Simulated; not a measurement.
(111) slab of diamond Si, 7.1 Å thick as cut, ended by OH

PAW, plane waves, no spin–orbit coupling unless named; atoms relaxed with PBEsol, the curve by HSE06. The curve holds the local part of the PAW potentials, so its shape inside matter depends on the files.

```yaml
crystal:
  lattice:
    - [2.71639, -2.71639, 0.00000]
    - [0.00000, 2.71639, -2.71639]
    - [13.02352, 13.02352, 13.02352]
  atoms:
    - { symbol: Si, position: [0.01212, 0.00183, 0.65570] }
    - { symbol: Si, position: [0.98521, 0.99249, 0.34419] }
    - { symbol: Si, position: [0.32052, 0.65996, 0.37851] }
    - { symbol: Si, position: [0.33173, 0.66350, 0.48267] }
    - { symbol: Si, position: [0.66517, 0.33009, 0.51723] }
    - { symbol: Si, position: [0.67677, 0.33434, 0.62138] }
    - { symbol: O, position: [0.04661, 0.01793, 0.72996] }
    - { symbol: O, position: [0.95075, 0.97616, 0.26993] }
    - { symbol: H, position: [0.78851, 0.88503, 0.75033] }
    - { symbol: H, position: [0.20880, 0.10913, 0.24955] }
```

Planar mean of the electrostatic potential energy along the normal, from the vacuum level:

```tsv
z (Å)	v (eV)
0.00	0.00
0.28	0.00
0.70	0.00
0.99	0.00
1.41	0.00
1.69	0.00
1.97	0.00
2.40	0.00
2.68	0.00
3.10	0.00
3.38	0.00
3.67	0.00
4.09	-0.01
4.37	-0.04
4.79	-0.17
5.08	-0.49
5.50	-3.04
5.78	-5.29
6.06	-5.53
6.49	-3.93
6.77	-2.90
7.19	-7.14
7.47	-11.25
7.75	-14.06
8.18	-15.93
8.46	-14.61
8.88	-10.29
9.16	-6.18
9.45	-3.27
9.87	-2.76
10.15	-4.78
10.57	-10.79
10.86	-13.85
11.28	-16.09
11.56	-14.96
11.84	-12.47
12.27	-6.62
12.55	-3.47
12.97	-2.67
13.25	-4.44
13.53	-8.29
13.96	-13.47
14.24	-15.52
14.66	-15.06
14.94	-12.81
15.23	-9.26
15.65	-3.60
15.93	-3.20
16.35	-5.31
16.64	-5.56
16.92	-4.48
17.34	-0.84
17.62	-0.29
18.05	-0.06
18.33	-0.02
18.61	-0.01
19.03	0.00
19.31	0.00
19.74	0.00
20.02	0.00
20.44	0.00
20.72	0.00
21.01	0.00
21.43	0.00
21.71	0.00
22.13	0.00
22.42	0.00
```

How far below the vacuum level do the top filled and the lowest empty level lie, by each functional?

PBEsol: 4.16 and 3.49 eV (gap 0.67 eV, a 6×6×1 mesh); HSE06: 4.72 and 3.27 eV (gap 1.45 eV, a 4×4×1 mesh); r²SCAN: 4.34 and 3.35 eV (gap 0.99 eV, a 4×4×1 mesh). Either level can be a surface state and not a band edge of the crystal.
